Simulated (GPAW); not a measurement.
## Screening of a field by In2Se2 monolayer

Wanted: the out-of-plane polarisability of In2Se2 monolayer.

Method: GPAW, PAW setups; layer in a repeated cell with vacuum, relaxation of atoms and in-plane cell, in the first sound run; inputs show where later runs differ, in GPAW 26.7.0.

### 1. Set-up

The cell holds 4 atoms: 2 Se and 2 In. Its edges and angles: a = 4.134 Å, b = 4.134 Å, c = 19.143 Å, α = 90.0°, β = 90.0°, γ = 120.0°. Vacuum lies along c.

### 2. Relaxing the atoms

The atoms are relaxed first, since the surface dipole, and with it the work function, follows the positions of the outer layers.

run.py reads:

```python
import json
import numpy as np
from ase import Atoms
from ase.filters import FrechetCellFilter
from ase.optimize import BFGS
from gpaw import GPAW, PW

slab = Atoms(
    ['Se', 'In', 'In', 'Se'],
    positions=[
        [-0.00000, 2.38677, 7.00000],
        [0.00000, 0.00000, 8.15145],
        [0.00000, 0.00000, 10.99145],
        [-0.00000, 2.38677, 12.14291]],
    cell=[[4.134, 0.0, 0.0], [-2.067, 3.58015, 0.0], [0.0, 0.0, 19.1429]],
    pbc=[True, True, True])

slab.calc = GPAW(mode=PW(600), xc='PBE', kpts={'size': (9, 9, 1), 'gamma': True},
                 occupations={'name': 'fermi-dirac', 'width': 0.05}, nbands='160%',
                 convergence={'density': 1e-05}, maxiter=200,
                 symmetry={'tolerance': 1e-3}, txt='slab.txt')
result = {}
# The in-plane cell is free; stress needs a cell that repeats along all three vectors
path = []
opt = BFGS(FrechetCellFilter(slab, mask=[1, 1, 0, 0, 0, 1]), maxstep=0.2)
opt.attach(lambda: path.append((slab.get_potential_energy(), slab.positions.tolist(), slab.get_forces().tolist())))
result['relaxed'] = bool(opt.run(fmax=0.02, steps=45))
result['path'] = path
result['cell'] = slab.cell.tolist()
print('in-plane lattice', slab.cell.cellpar().round(4)[[0, 1, 5]])
energy = slab.get_potential_energy()
fermi = slab.calc.get_fermi_level()
v = slab.calc.get_electrostatic_potential().mean((0, 1)) - fermi
n = slab.calc.get_pseudo_density().mean((0, 1))
L = slab.cell[2, 2]
z = np.arange(len(v)) * L / len(v)
low, high = slab.positions[:, 2].min(), slab.positions[:, 2].max()
below, above = np.interp([low - 4.8, high + 4.8], z, v)
slopes = [np.interp(x, z, np.gradient(v, z)) for x in (low - 4.8, high + 4.8)]
eps = np.array([[slab.calc.get_eigenvalues(k, s) for k in range(len(slab.calc.get_ibz_k_points()))]
                for s in range(slab.calc.get_number_of_spins())]) - fermi
top, bottom = eps[eps < 0].max(), eps[eps > 0].min()
dipole = slab.get_dipole_moment()[2]
print(f'energy {energy:.4f} eV, Fermi level {fermi:.4f} eV, dipole {dipole:.5f} e A')
print(f'potential 4.8 A off the faces, from the Fermi level: lower {below:.4f} eV, upper {above:.4f} eV')
print(f'slope of the potential there: lower {slopes[0]:.5f}, upper {slopes[1]:.5f} eV/A')
print(f'nearest levels on the mesh: {top:.4f} and {bottom:.4f} eV')
print('magnetic moment', round(slab.get_magnetic_moment(), 3))
result.update(energy=energy, fermi=fermi, dipole=dipole, below=below, above=above, slopes=slopes, edges=[top, bottom],
              z=z.tolist(), v=v.tolist(), n=n.tolist(), positions=slab.positions.tolist(),
              forces=slab.get_forces(apply_constraint=False).tolist(), moments=slab.get_magnetic_moments().tolist())
json.dump(result, open('result.json', 'w'))
```

Command:

```console
OMP_NUM_THREADS=1 OPENBLAS_NUM_THREADS=1 python run.py
```

Output:

```text
Step          Energy          fmax
BFGS:    0      -14.604194        0.590016
BFGS:    1      -14.620387        0.434153
BFGS:    2      -14.642888        0.151691
BFGS:    3      -14.644378        0.149022
BFGS:    4      -14.665222        0.034417
BFGS:    5      -14.665374        0.014636
in-plane lattice [  4.0773   4.0773 120.    ]
energy -14.6654 eV, Fermi level -0.9505 eV, dipole 0.00020 e A
potential 4.8 A off the faces, from the Fermi level: lower 5.1667 eV, upper 5.1665 eV
slope of the potential there: lower -0.00007, upper 0.00016 eV/A
nearest levels on the mesh: -0.7800 and 0.6451 eV
magnetic moment 0.0
```

Elapsed: 6.1 min, on 1 thread of Arm Neoverse V1, shared host; peak memory 0.41 GiB.

Numbers from this step:

```
dipole along the normal                    : 1.97e-4 e·Å
levels nearest the Fermi level on the mesh : -0.7800, 0.6451 eV from the Fermi level
```

Table of electrostatic potential energy of an electron (without an applied field's), less the Fermi level, planar mean by z:

```
z (Å)  electrostatic potential energy of an electron (without an applied field's), less the Fermi level, planar mean (eV)
  0.0                                                                                                                5.17
  0.5                                                                                                                5.17
  1.0                                                                                                                5.17
  1.5                                                                                                                5.17
  2.0                                                                                                                5.17
  2.5                                                                                                                5.17
  3.0                                                                                                                5.17
  3.5                                                                                                                5.16
  4.0                                                                                                                5.16
  4.5                                                                                                                5.13
  5.0                                                                                                                5.02
  5.5                                                                                                                4.53
  6.0                                                                                                                2.44
  6.5                                                                                                               -5.33
  7.0                                                                                                               -12.6
  7.5                                                                                                               -6.76
  8.0                                                                                                               -11.6
  8.5                                                                                                               -8.00
  9.0                                                                                                             -0.0846
  9.5                                                                                                                2.35
 10.0                                                                                                                1.07
 10.5                                                                                                               -5.20
 11.0                                                                                                               -12.3
 11.5                                                                                                               -7.34
 12.0                                                                                                               -10.5
 12.5                                                                                                               -8.96
 13.0                                                                                                                1.07
 13.5                                                                                                                4.21
 14.0                                                                                                                4.95
 14.5                                                                                                                5.11
 15.0                                                                                                                5.15
 15.5                                                                                                                5.16
 16.0                                                                                                                5.17
 16.5                                                                                                                5.17
 17.0                                                                                                                5.17
 17.5                                                                                                                5.17
 18.0                                                                                                                5.17
 18.5                                                                                                                5.17
 19.0                                                                                                                5.17
```

Table of pseudo valence density, planar mean by z:

```
z (Å)  pseudo valence density, planar mean (e/Å³)
 0.00                                           0
 0.51                                           0
 1.03                                           0
 1.54                                      9.8e-7
 2.05                                           0
 2.56                                      6.4e-6
 3.08                                      2.5e-5
 3.59                                      1.1e-4
 4.10                                      4.9e-4
 4.61                                     0.00220
 5.13                                      0.0100
 5.64                                      0.0453
 6.15                                       0.170
 6.67                                       0.230
 7.18                                       0.327
 7.69                                       0.489
 8.20                                       0.956
 8.72                                       0.273
 9.23                                      0.0926
 9.74                                      0.0788
10.26                                       0.178
10.77                                       0.741
11.28                                       0.677
11.79                                       0.385
12.31                                       0.168
12.82                                       0.231
13.33                                      0.0730
13.84                                      0.0167
14.36                                     0.00364
14.87                                      8.1e-4
15.38                                      1.8e-4
15.90                                      4.2e-5
16.41                                      9.3e-6
16.92                                      2.8e-6
17.43                                           0
17.95                                           0
18.46                                           0
18.97                                           0
```

The relaxation lowered the energy of the cell by 0.0612 eV (energies extrapolated to zero smearing; the optimiser's log prints free energies). The largest force left on a free atom is 0.010 eV/Å.

### 3. The slab's potential

With the geometry fixed, the planar mean of the potential gives the vacuum level on each side.

This step: GPAW, PAW setups; slab in vacuum (GPAW 26.7.0).

The cell differs from the one that the last finished run ended in (c 19.143 → 19.372 Å).

run.py: that of step 2 with these lines changed.

```diff
@@ -3,4 +3,2 @@
 from ase import Atoms
-from ase.filters import FrechetCellFilter
-from ase.optimize import BFGS
 from gpaw import GPAW, PW
@@ -10,22 +8,15 @@
     positions=[
-        [-0.00000, 2.38677, 7.00000],
-        [0.00000, 0.00000, 8.15145],
-        [0.00000, 0.00000, 10.99145],
-        [-0.00000, 2.38677, 12.14291]],
-    cell=[[4.134, 0.0, 0.0], [-2.067, 3.58015, 0.0], [0.0, 0.0, 19.1429]],
-    pbc=[True, True, True])
+        [-0.00000, 2.35402, 7.00000],
+        [0.00000, 0.00000, 8.27597],
+        [-0.00000, 0.00000, 11.09604],
+        [-0.00000, 2.35402, 12.37202]],
+    cell=[[4.07728, 0.0, 0.0], [-2.03864, 3.53103, 0.0], [0.0, 0.0, 19.372]],
+    pbc=[True, True, False])
 
-slab.calc = GPAW(mode=PW(600), xc='PBE', kpts={'size': (9, 9, 1), 'gamma': True},
+slab.calc = GPAW(mode=PW(400), xc='PBE', kpts={'size': (9, 9, 1), 'gamma': True},
                  occupations={'name': 'fermi-dirac', 'width': 0.05}, nbands='160%',
                  convergence={'density': 1e-05}, maxiter=200,
+                 poissonsolver={'dipolelayer': 'xy'},
                  symmetry={'tolerance': 1e-3}, txt='slab.txt')
 result = {}
-# The in-plane cell is free; stress needs a cell that repeats along all three vectors
-path = []
-opt = BFGS(FrechetCellFilter(slab, mask=[1, 1, 0, 0, 0, 1]), maxstep=0.2)
-opt.attach(lambda: path.append((slab.get_potential_energy(), slab.positions.tolist(), slab.get_forces().tolist())))
-result['relaxed'] = bool(opt.run(fmax=0.02, steps=45))
-result['path'] = path
-result['cell'] = slab.cell.tolist()
-print('in-plane lattice', slab.cell.cellpar().round(4)[[0, 1, 5]])
 energy = slab.get_potential_energy()
```

Output:

```text
energy -14.3585 eV, Fermi level -1.0018 eV, dipole 0.00032 e A
potential 4.8 A off the faces, from the Fermi level: lower 5.1705 eV, upper 5.1678 eV
slope of the potential there: lower -0.00018, upper 0.00018 eV/A
nearest levels on the mesh: -0.7786 and 0.6438 eV
magnetic moment 0.0
```

Run time: 31 s. Hardware: 1 thread; peak memory 0.22 GiB.

Numbers from this step:

| Property | Result |
| --- | --- |
| dipole along the normal | 3.24e-4 e·Å |
| levels nearest the Fermi level on the mesh | -0.7786, 0.6438 eV from the Fermi level |
| upper work function | 5.168 eV |
| lower work function | 5.171 eV |
| upper ionisation energy | 5.946 eV |

Electrostatic potential energy of an electron (without an applied field's), less the Fermi level, planar mean against z:

z (Å), electrostatic potential energy of an electron (without an applied field's), less the Fermi level, planar mean (eV) and a bar from the least value:
```
      0.0        5.2 ##############################
      0.5        5.2 ##############################
      1.0        5.2 ##############################
      1.5        5.2 ##############################
      2.0        5.2 ##############################
      2.5        5.2 ##############################
      3.0        5.2 ##############################
      3.5        5.2 ##############################
      4.0        5.2 ##############################
      4.5        5.1 ##############################
      5.0        5.1 ##############################
      5.5        4.7 #############################
      6.0        3.2 ###########################
      6.5       -2.8 #################
      7.0      -13.0 
      7.5       -7.3 #########
      8.0      -10.2 #####
      8.5      -10.1 #####
      9.0       -1.4 ###################
      9.5        2.1 #########################
     10.0        1.7 ########################
     10.5       -3.2 ################
     11.0      -11.8 ##
     11.5       -8.5 #######
     12.0       -8.7 #######
     12.5      -11.5 ##
     13.0       -0.5 #####################
     13.5        3.8 ############################
     14.0        4.9 #############################
     14.5        5.1 ##############################
     15.0        5.2 ##############################
     15.5        5.2 ##############################
     16.0        5.2 ##############################
     16.5        5.2 ##############################
     17.0        5.2 ##############################
     17.5        5.2 ##############################
     18.0        5.2 ##############################
     18.5        5.2 ##############################
     19.0        5.2 ##############################
```

The pseudo valence density, planar mean oscillates, so the rows of the table below give means over windows of 1.51 Å about each position, cut where the curve ends. Its maxima inside the range that stand out by 2 % of the span (Å: e/Å³): 6.7: 0.263, 8.2: 0.938, 11.2: 0.938, 12.7: 0.263. Its minima: 6.9: 0.184, 9.7: 0.0750, 12.5: 0.184.

The pseudo valence density, planar mean by z; means over each step:

```
z (Å)  pseudo valence density, planar mean (e/Å³)
 2.27                                      3.9e-6
 3.78                                      2.9e-4
 5.29                                      0.0239
 6.80                                       0.237
 8.31                                       0.571
 9.82                                       0.123
11.33                                       0.594
12.84                                       0.187
14.35                                      0.0115
15.86                                      1.4e-4
17.37                                      2.0e-6
```

The layer is gapped, so the Fermi level lies somewhere inside the gap, set by smearing and numerics, and these work functions are no property of the material; the band edges below the vacuum level are. The potential is flat to 1.8e-4 eV/Å where it is read, so the vacuum is wide enough.

[end of part 1 of 3]

[Logs are printed without paths, hosts, clocks, repeated set-up lines and the standing remarks that a program may print on its own settings, such as how far it seeks lower states.]

[Hosts, paths, dates, database ids (printed as entryN), source tags and the programs' standing remarks are cut or masked in the printed files.]
